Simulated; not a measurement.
# ZnSe (Stilleite, F-43m) under uniaxial strain along [110], part 2 of 3

Wanted: the shifts of the zone-centre modes of ZnSe (Stilleite, F-43m) with strain.

DFT LDA, scalar-relativistic, plane waves, PAW; PAW set soft_1.

So far. Step 3 (Tight relaxation): The forces vanish by symmetry and the pressure is -0.002 GPa, within the tolerances set. The cell now holds 21.57 Å³/atom.

## (4) Modes at rest

The modes at rest are the reference of the series, and the response to a field gives the dielectric tensor and the Born charges.

Contents of input.yaml:

```yaml
crystal:
  lattice:
    - [0.0, 2.7836754256, 2.7836754256]
    - [2.7836754256, 0.0, 2.7836754256]
    - [2.7836754256, 2.7836754256, 0.0]
  atoms:
    - { symbol: Zn, position: [0.0, 0.0, 0.0] }
    - { symbol: Se, position: [0.75, 0.75, 0.75] }
kpoints:
  mp_grid: { grid: [12, 12, 12] }
hamiltonian:
  xc: lda
  pseudopotentials: { kind: paw, paw: { folder: soft_1 }, xc_functional: pbe }
scf:
  occupations: { method: fixed }
output:
  eigenvalues: true
phonons:
  method: dfpt
  dielectric: true
  rigid_motions: translations
```

Command:

```bash
$ dft run input.yaml --threads 4 --pin off --max-ram 10240MiB --backend cpu --events-out ev --progress --plain --runs-dir out
```

Numbers of over 12 decimals in the logs are rounded to 6 here.

Output:

```text
[...]
Crystal: 2 atoms, lattice volume = 43.141 Å³
Basis set: ecut = 420 eV, 869 PW (Γ), exchange–correlation on 54×54×54 points (8 copies of the dense FFT grid, shifted against one another)
Bands: 18, of which v1, the nominal top of the filled ones, is band 14 counted from 1 (13 counted from 0)
Symmetry: 24 space group operations
k-points: 280 of 1728 (irreducible under 4 space group operations, time reversal used)
[...]
SCF iter   1: F=—  HF=-8631.206151 eV  |F-HF|=—  |Δ(HF+E_count)|=         —  Δρ=5.96e-2  dr2=9.82e-1  ethr=3.10e-3  ⟨swp⟩=4.3  Hψ=24221  notcnv=0  defer=445
[...]
SCF iter  10: F=-8630.861499 eV  HF=-8630.861499 eV  |F-HF|=3.64e-12  |Δ(HF+E_count)|=  6.18e-11  Δρ=5.99e-8  dr2=5.15e-13  ethr=1.00e-12  ⟨swp⟩=8.0  Hψ=31766  notcnv=0
SCF 1 converged in 10 iterations: F = -8630.861499 eV  dr2 = 5.15e-13
[...]
NSCF: frozen V_eff on 1 k-points
DFPT response loops at Γ: preconditioner auto → none (the input reference at scf.mixing.eps_inf says where Resta's filter doesn't serve); β = 0.50; Broyden in place of MSR1
── the response to a field inside a basis, on 14×14×14 k-points: an SCF that follows is theirs, and a resumed run solves both again ──
Bands: 15, of which v1, the nominal top of the filled ones, is band 14 counted from 1 (13 counted from 0)
k-points: 280
[...]
Eigensolver: Dense (280 Hₖ)
SCF iter   1: F=—  HF=-8630.860051 eV  |F-HF|=—  |Δ(HF+E_count)|=         —  Δρ=1.40e-4  dr2=2.66e-6  ethr=1.00e-1
[...]
SCF iter   4: F=-8630.860049 eV  HF=-8630.860049 eV  |F-HF|=1.92e-8  |Δ(HF+E_count)|=   1.64e-6  Δρ=1.12e-5  dr2=2.84e-8  ethr=9.51e-9
SCF 1 converged in 4 iterations: F = -8630.860049 eV  dr2 = 2.84e-8
[...]
WARN: field response: ε∞ stands inside a basis, on 14×14×14 points; the force constants stand on the 12×12×12 k-mesh, whose period is 12.18 times the interband length at k = (0.0000, 0.0000, 0.0000), direct gap 1.247 eV, under 14: take them and everything formed from them as unconverged, and compare with a denser kpoints.mp_grid
SCF converged after 10 iterations
Free energy (F): -8630.861499 eV
[...]
Internal energy: -8630.861499 eV  (E = F + TS)
E sigma→0 (E₀):  -8630.861499 eV
Fermi energy:    6.957139 eV
[...]
--- Band table (eV; the first three rows and the last of 280) ---
  k-point 0: bands = [... 10 lower, 0.5018, 6.9571, 6.9571, 6.9571, 8.2039, 12.6539, 12.6539, 12.6539]
  k-point 1: bands = [... 10 lower, 0.5009, 6.1518, 6.8776, 6.8776, 8.8493, 12.5880, 12.7854, 12.7854]
  k-point 2: bands = [... 10 lower, 0.4996, 4.9175, 6.6758, 6.6758, 9.4944, 12.7575, 13.0855, 13.0855]
  k-point 279: bands = [... 10 lower, 0.8476, 1.9404, 3.9327, 3.9994, 12.3058, 12.6434, 13.8858, 14.5188]
--- Phonons (Γ-DFPT): 2 representative perturbations + reference, on 280 of 1728 k-points (Σ response iterations 7) ---
  k mesh reduced under 4 symmetry operations, with k and −k counted as one. Each operation leaves every solved perturbation unchanged. A smaller set is not considered because the run solves the response to a homogeneous field
  ASR residual: 4.223e-5 → 0.000e0 eV/Å²; symmetrization residual: 4.508e-6 eV/Å²
  ASR residual per site (eV/Å²): 2.48e-5 4.22e-5
  Γ frequencies (cm⁻¹): 0.00 0.00 0.00 217.80 217.80 217.80
  ε∞ (high-frequency dielectric tensor):
        7.507269     0.000000     0.000000
        0.000000     7.507269     0.000000
        0.000000     0.000000     7.507269
  ε⁰ (static dielectric tensor: ions relaxed, cell fixed):
       10.112545     0.000000     0.000000
        0.000000    10.112545    -0.000000
        0.000000    -0.000000    10.112545
  ε⁰ − ε∞ (ionic part):
        2.605276     0.000000    -0.000000
        0.000000     2.605276    -0.000000
       -0.000000    -0.000000     2.605276
  softest optical mode at Γ: 217.80 cm⁻¹; the repairs (sum rule, projections) moved no ω² at Γ by more than (0.51 cm⁻¹)²
  Born effective charges Z* (e; rows j = field, columns β = displacement):
    site 0:
         1.96861    0.00000   -0.00000
         0.00000    1.96861   -0.00000
         0.00000   -0.00000    1.96861
    site 1:
        -1.96861   -0.00000    0.00000
        -0.00000   -1.96861    0.00000
        -0.00000    0.00000   -1.96861
  Z* charge neutrality: 3.259e-4 e pre-enforcement
  solved inside a basis spanned on kpoints, on 14×14×14 k-points transformed towards the longest dipole: ε∞ is read to err by 2.0e-2, Z* by 1.7e-2 e (field_mesh: kpoints solves on kpoints); Z* is corrected for what the basis lacks
  optical modes at Γ without the LO–TO term, one row a degenerate level:
      ω (cm⁻¹)  modes    IR ((D/Å)²/amu)
        217.80      3             7.4991
  optical modes at Γ + LO–TO along q̂ = [1.0000, 0.0000, 0.0000]:
      ω (cm⁻¹)  modes    IR ((D/Å)²/amu)
        217.80      2             4.9994
        252.78      1             2.4997
  optical modes at Γ + LO–TO along q̂ = [0.0000, 1.0000, 0.0000]:
      ω (cm⁻¹)  modes    IR ((D/Å)²/amu)
        217.80      2             4.9994
        252.78      1             2.4997
  optical modes at Γ + LO–TO along q̂ = [0.0000, 0.0000, 1.0000]:
      ω (cm⁻¹)  modes    IR ((D/Å)²/amu)
        217.80      2             4.9994
        252.78      1             2.4997
```

Elapsed: 64 s, on 4 threads of Arm Neoverse V1, shared host; peak memory 1.3 GiB; 4 min of CPU time.

This step gave:

```yaml
sum_rule_residual_before_enforcement: 4.22e-5 eV/Å²
miss_of_the_charge_sum_rule: 3.26e-4 e
estimated_error_of_the_dielectric_tensor: 0.02001
estimated_error_of_the_born_charges: 0.01683 e
point_group: -43m
highest_optical_mode_at_the_zone_centre_no_lo_to_term: 217.8 cm⁻¹
lowest_optical_zone_centre_mode: 217.8 cm⁻¹
mean_high_frequency_dielectric_constant: 7.507
largest_born_charge_third_of_the_trace: 1.969 e
mean_static_dielectric_constant: 10.11
top_of_the_zone_centre_spectrum_with_the_field: 252.8 cm⁻¹
```

Without the LO-TO term. Patterns of degenerate modes are one choice out of their space. Modes at Γ, with each element's share of the kinetic energy:

| mode | frequency (cm⁻¹) | symmetry | Zn % | Se % |
| --- | --- | --- | --- | --- |
| 1 | 0.0 | acoustic | 45 | 55 |
| 2 | 0.0 | acoustic | 45 | 55 |
| 3 | 0.0 | acoustic | 45 | 55 |
| 4 | 217.8 | T2 | 55 | 45 |
| 5 | 217.8 | T2 | 55 | 45 |
| 6 | 217.8 | T2 | 55 | 45 |

Displacements in mode 6 (217.8 cm⁻¹), the largest set to 1:
```
Zn1  0.00  1.00  0.00
Se2  0.00 -0.83  0.00
```

Optical modes at the zone centre, without and with the macroscopic field of the longitudinal modes; each column is sorted by frequency, so a row need not hold one and the same mode. Modes with and without the field, by row:

| rank among optical modes | no field (cm⁻¹) | q along (1, 0, 0) (cm⁻¹) |
| --- | --- | --- |
| 1 | 217.8 | 217.8 |
| 2 | 217.8 | 217.8 |
| 3 | 217.8 | 252.8 |

Born charge (rows field, columns displacement) (e), principal values of the symmetric part by kind of site:

| atom | atoms with these values | low | middle | high | mean |
| --- | --- | --- | --- | --- | --- |
| Zn1 | 1 | 1.97 | 1.97 | 1.97 | 1.97 |
| Se2 | 1 | -1.97 | -1.97 | -1.97 | -1.97 |

In full for Se2:

```
-1.97  0.00  0.00
 0.00 -1.97  0.00
 0.00  0.00 -1.97
```

High-frequency dielectric tensor:

```
7.51 0.00 0.00
0.00 7.51 0.00
0.00 0.00 7.51
```

Static dielectric tensor (ions relaxed, fixed cell):

```
10.11  0.00  0.00
 0.00 10.11  0.00
 0.00  0.00 10.11
```

Transverse modes. Infrared lines, with heights relative to the strongest:

| position (cm⁻¹) | label | relative intensity |
| --- | --- | --- |
| 218 | T2 | 100 |

Before it was imposed, the acoustic sum rule was missed by 4.2e-5 eV/Å² and the charge sum rule by 3.3e-4 e. Small misses are needed for a sound result but don't prove that mesh and cutoff are converged. The lowest optical mode is real, 218 cm⁻¹.

The log warns of the k mesh: “the force constants stand on the 12×12×12 k-mesh, whose period is 12.18 times the interband length at k = (0.0000, 0.0000, 0.0000), direct gap 1.247 eV, under 14: take them and everything formed from them as unconverged”. So the frequencies of this run count as unconverged too.

## (5) A member of the series: uniaxial strain of +4 % along [110]

The cell takes a uniaxial strain of +4 % along [110]. The strained length and the angles are held, while the rest of the cell and the atoms relax.

Contents of input.yaml:

```yaml
crystal:
  lattice:
    - [0.0550922855, 2.8399301572, 2.7315701093]
    - [2.8399301572, 0.0550922855, 2.7315701093]
    - [2.8950224428, 2.8950224428, 1.0e-10]
  atoms:
    - { symbol: Zn, position: [-0.0025926567, -0.0025926567, 0.0025926567] }
    - { symbol: Se, position: [0.7525926567, 0.7525926567, 0.7474073433] }
  conventional_axes: [[0, 0, 1], [1, -1, 0], [1, 1, -1]]
kpoints:
  mp_grid: { grid: [12, 12, 12] }
hamiltonian:
  xc: lda
  pseudopotentials: { kind: paw, paw: { folder: soft_1 }, xc_functional: pbe }
scf:
  occupations: { method: gaussian, width: 0.02 }
output:
  forces: true
  stress: true
  eigenvalues: true
relax:
  adjacent_minimum: "off"
  f_tol: 0.001
  max_steps: 60
  cell: { stress_tol: 0.01, fix: [a, angles] }
```

Output:

```text
[...]
Crystal: 2 atoms, lattice volume = 44.045 Å³
Basis set: ecut = 420 eV, 889 PW (Γ)
Bands: 18, of which v1, the nominal top of the filled ones, is band 14 counted from 1 (13 counted from 0)
Symmetry: 4 space group operations
[...]
k-points: 280 of 1728 (time reversal used)
[...]
--- Relaxed structure (3 steps of the walk, 3 accepted, 1 SCFs on fresh bases) ---
[...]
cell:  # Å, volume = 43.7682 Å³
    - [0.054742, 2.840280, 2.713734]
    - [2.840280, 0.054742, 2.713734]
    - [2.8950224428, 2.8950224428, 1.0299205938116173e-10]
  atoms:
    - { symbol: Zn, position: [-0.00341301, -0.00341301, 0.00341301] }
    - { symbol: Se, position: [0.753413, 0.753413, 0.746587] }
[key lines of the parts left out:]
SCF converged after 6 iterations
Free energy (F): -8630.844201 eV
Fermi energy:    7.378489 eV
P = ⅓ Tr σ = -1.0561 GPa (-10.561 kbar)
```

Elapsed: 29 s, on 4 threads; peak memory 0.56 GiB; 1.9 min of CPU time.

The steps of the relaxation:

| step | energy less that of the first step (eV) | largest force component (eV/Å) | pressure (GPa) | volume (Å³) |
| --- | --- | --- | --- | --- |
| 1 | 0.0000 | 0.0475 | -1.43 | 44.04 |
| 2 | -0.0006 | 0.0250 | -1.16 | 43.85 |
| 3 | -0.0007 | 0.0004 | -1.06 | 43.77 |
| 4* | -0.0007 | 0.0005 | -1.06 | 43.77 |

Relaxation steps marked * repeat the geometry before them on a plane-wave basis chosen anew for their cell, so energy and pressure can jump there.

The run keeps the 4 symmetry operations that it works with, so distortions that break them were not tested.

| conventional cell, symmetrised | before | after | change |
| --- | --- | --- | --- |
| a (Å) | 3.938 | 3.939 | +0.0 % |
| b (Å) | 4.094 | 4.094 | +0.0 % |
| c (Å) | 5.463 | 5.427 | -0.7 % |
| volume (Å³/atom) | 22.02 | 21.88 | -0.6 % |

Final coordinates:

```cif
data_structure
_symmetry_space_group_name_H-M 'P 1'
_symmetry_Int_Tables_number 1
_cell_length_a 3.9287
_cell_length_b 3.9287
_cell_length_c 4.0942
_cell_angle_alpha 58.596
_cell_angle_beta 58.596
_cell_angle_gamma 60.180
_cell_volume 43.77
loop_
_atom_site_label
_atom_site_type_symbol
_atom_site_fract_x
_atom_site_fract_y
_atom_site_fract_z
_atom_site_occupancy
Zn1 Zn 0.99659 0.99659 0.00341 1
Se2 Se 0.75341 0.75341 0.74659 1
```

Numbers from this step:

| Property | Result |
| --- | --- |
| pressure | -1.056 GPa |
| gap on the k-mesh | 1.076 eV |
| volume per atom | 21.88 Å³ |

The largest force component left is 0.48 meV/Å.

## (6) Zone-centre modes of the member: uniaxial strain of +4 % along [110]

The zone-centre modes follow for uniaxial strain of +4 % along [110].

input.yaml, the sections that differ from step 5:

```yaml
crystal:
  lattice:
    - [0.0547423623, 2.8402800804, 2.7137343095]
    - [2.8402800804, 0.0547423623, 2.7137343095]
    - [2.8950224428, 2.8950224428, 1.0e-10]
  atoms:
    - { symbol: Zn, position: [-0.0034130083, -0.0034130083, 0.0034130083] }
    - { symbol: Se, position: [0.7534130083, 0.7534130083, 0.7465869917] }
scf:
  occupations: { method: fixed }
output:
  eigenvalues: true
phonons:
  method: dfpt
# kpoints, hamiltonian: as in step 5
# relax: removed
```

Output:

```text
zone centre: on kpoints.mp_grid the ground state, and the responses unless they are solved on pairs of k-points, stand on 476 of the mesh's 1728 k-points, reduced under 2 symmetry operations, with k and −k counted as one. Each operation leaves every solved displacement unchanged or reverses it
[...]
Crystal: 2 atoms, lattice volume = 43.768 Å³
Basis set: ecut = 420 eV, 873 PW (Γ), exchange–correlation on 60×60×60 points (8 copies of the dense FFT grid, shifted against one another)
Bands: 18, of which v1, the nominal top of the filled ones, is band 14 counted from 1 (13 counted from 0)
Symmetry: 4 space group operations
k-points: 476 of 1728 (irreducible under 2 space group operations, time reversal used)
[...]
SCF iter   1: F=—  HF=-8631.193397 eV  |F-HF|=—  |Δ(HF+E_count)|=         —  Δρ=5.95e-2  dr2=9.94e-1  ethr=3.10e-3  ⟨swp⟩=4.3  Hψ=40965  notcnv=0  defer=781
[...]
SCF iter  10: F=-8630.844202 eV  HF=-8630.844202 eV  |F-HF|=1.09e-11  |Δ(HF+E_count)|=  1.56e-10  Δρ=1.61e-7  dr2=5.49e-12  ethr=1.00e-12  ⟨swp⟩=8.7  Hψ=54807  notcnv=0
SCF 1 converged in 10 iterations: F = -8630.844202 eV  dr2 = 5.49e-12
[...]
SCF converged after 10 iterations
Free energy (F): -8630.844202 eV
[...]
Internal energy: -8630.844202 eV  (E = F + TS)
E sigma→0 (E₀):  -8630.844202 eV
Fermi energy:    6.840423 eV
[...]
--- Band table (eV; the first three rows and the last of 476) ---
  k-point 0: bands = [... 10 lower, 0.3474, 6.5958, 6.8054, 6.8404, 7.9166, 12.2604, 12.4811, 12.7095]
  k-point 1: bands = [... 10 lower, 0.3459, 5.8581, 6.7091, 6.7252, 8.5787, 12.2630, 12.5646, 12.8197]
  k-point 2: bands = [... 10 lower, 0.3429, 4.6466, 6.5206, 6.5370, 9.2759, 12.3784, 12.9437, 13.0513]
  k-point 475: bands = [... 10 lower, 0.5739, 1.9392, 4.0496, 4.4534, 9.1914, 9.9461, 17.8105, 18.0266]
[...]
ASR residual: 1.794e-4 → 0.000e0 eV/Å²; symmetrization residual: 7.263e-6 eV/Å²
  ASR residual per site (eV/Å²): 1.79e-4 6.53e-6
  Γ frequencies (cm⁻¹): 0.00 0.00 0.00 207.09 209.87 217.35
  non-analytic LO–TO correction: not included (Born effective charges unavailable; polar crystals: no LO–TO splitting at Γ)
```

Elapsed: 59 s, on 4 threads; peak memory 1.3 GiB; 3.8 min of CPU time.

Numbers from this step:

```yaml
sum_rule_residual_before_enforcement: 1.79e-4 eV/Å²
point_group: mm2
highest_optical_mode_at_the_zone_centre_no_lo_to_term: 217.3 cm⁻¹
lowest_optical_zone_centre_mode: 207.1 cm⁻¹
```

Without the LO-TO term. Patterns of degenerate modes are one choice out of their space. Modes at Γ, with each element's share of the kinetic energy:

| mode | frequency (cm⁻¹) | symmetry | Zn % | Se % |
| --- | --- | --- | --- | --- |
| 1 | 0.0 | acoustic | 45 | 55 |
| 2 | 0.0 | acoustic | 45 | 55 |
| 3 | 0.0 | acoustic | 45 | 55 |
| 4 | 207.1 | B2 | 55 | 45 |
| 5 | 209.9 | A1 | 55 | 45 |
| 6 | 217.3 | B1 | 55 | 45 |

Without the LO-TO term the lowest optical mode is real, 207 cm⁻¹, and the highest lies at 217.3 cm⁻¹.

## (7) Relaxation of a member: uniaxial strain of -4 % along [110]

The cell takes a uniaxial strain of -4 % along [110]. The strained length and the angles are held, while the rest of the cell and the atoms relax.

Contents of input.yaml:

```yaml
crystal:
  lattice:
    - [-0.055887962, 2.7282163705, 2.8329924697]
    - [2.7282163705, -0.055887962, 2.8329924697]
    - [2.6723284084, 2.6723284084, 0.0]
  atoms:
    - { symbol: Zn, position: [0.0028045829, 0.0028045829, -0.0028045829] }
    - { symbol: Se, position: [0.7471954171, 0.7471954171, 0.7528045829] }
  conventional_axes: [[0, 0, 1], [1, -1, 0], [1, 1, -1]]
kpoints:
  mp_grid: { grid: [12, 12, 12] }
hamiltonian:
  xc: lda
  pseudopotentials: { kind: paw, paw: { folder: soft_1 }, xc_functional: pbe }
scf:
  occupations: { method: gaussian, width: 0.02 }
output:
  forces: true
  stress: true
  eigenvalues: true
relax:
  adjacent_minimum: "off"
  f_tol: 0.001
  max_steps: 60
  cell: { stress_tol: 0.01, fix: [a, angles] }
```

Output:

```text
[...]
Crystal: 2 atoms, lattice volume = 42.155 Å³
Basis set: ecut = 420 eV, 837 PW (Γ)
Bands: 18, of which v1, the nominal top of the filled ones, is band 14 counted from 1 (13 counted from 0)
Symmetry: 4 space group operations
[...]
k-points: 280 of 1728 (time reversal used)
[...]
k-point 279: bands = [... 10 lower, 0.8586, 1.8910, 4.6796, 5.1627, 9.8778, 10.9472, 17.9309, 18.7915]
--- Relaxed structure (4 steps of the walk, 4 accepted, 1 SCFs on fresh bases) ---
[...]
cell:  # Å, volume = 42.3995 Å³
    - [-0.056159, 2.728488, 2.848857]
    - [2.728488, -0.056159, 2.848857]
    - [2.672328, 2.672328, -4.716449904631643e-11]
  atoms:
    - { symbol: Zn, position: [0.00378116, 0.00378116, -0.00378116] }
    - { symbol: Se, position: [0.746219, 0.746219, 0.753781] }
[key lines of the parts left out:]
SCF converged after 6 iterations
Free energy (F): -8630.841883 eV
Fermi energy:    7.953824 eV
P = ⅓ Tr σ = 1.2215 GPa (12.215 kbar)
```

It took 33 s on 4 threads; peak memory 0.56 GiB.

The steps of the relaxation:

| step | energy less that of the first step (eV) | largest force component (eV/Å) | pressure (GPa) | volume (Å³) |
| --- | --- | --- | --- | --- |
| 1 | 0.0000 | 0.0802 | 1.72 | 42.16 |
| 2 | -0.0007 | 0.0446 | 1.38 | 42.32 |
| 3 | -0.0009 | 0.0012 | 1.23 | 42.40 |
| 4 | -0.0009 | 0.0001 | 1.22 | 42.40 |
| 5* | -0.0009 | 0.0001 | 1.22 | 42.40 |

Relaxation steps marked * repeat the geometry before them on a plane-wave basis chosen anew for their cell, so energy and pressure can jump there.

Forces are held to the 4 operations that the run works with; a distortion that breaks them can't arise in this run.

| conventional cell, symmetrised | before | after | change |
| --- | --- | --- | --- |
| a (Å) | 3.779 | 3.779 | -0.0 % |
| b (Å) | 3.937 | 3.938 | +0.0 % |
| c (Å) | 5.666 | 5.698 | +0.6 % |
| volume (Å³/atom) | 21.08 | 21.20 | +0.6 % |

Final coordinates:

```
Zn Se
1.0
    -0.05616    2.72849    2.84886
     2.72849   -0.05616    2.84886
     2.67233    2.67233    0.00000
Zn Se
1 1
Cartesian
  0.0000 0.0000 0.0215
  4.0085 4.0085 4.2517
```

Numbers from this step:

```
pressure          : 1.221 GPa
gap on the k-mesh : 1.078 eV
volume per atom   : 21.20 Å³
```

The largest force component left is 0.11 meV/Å.

[end of part 2 of 3]

[Logs are printed without paths, hosts, clocks, repeated set-up lines and the standing remarks that a program may print on its own settings, such as how far it seeks lower states.]

[Hosts, paths, dates, database ids (printed as entryN), source tags and the programs' standing remarks are cut or masked in the printed files.]
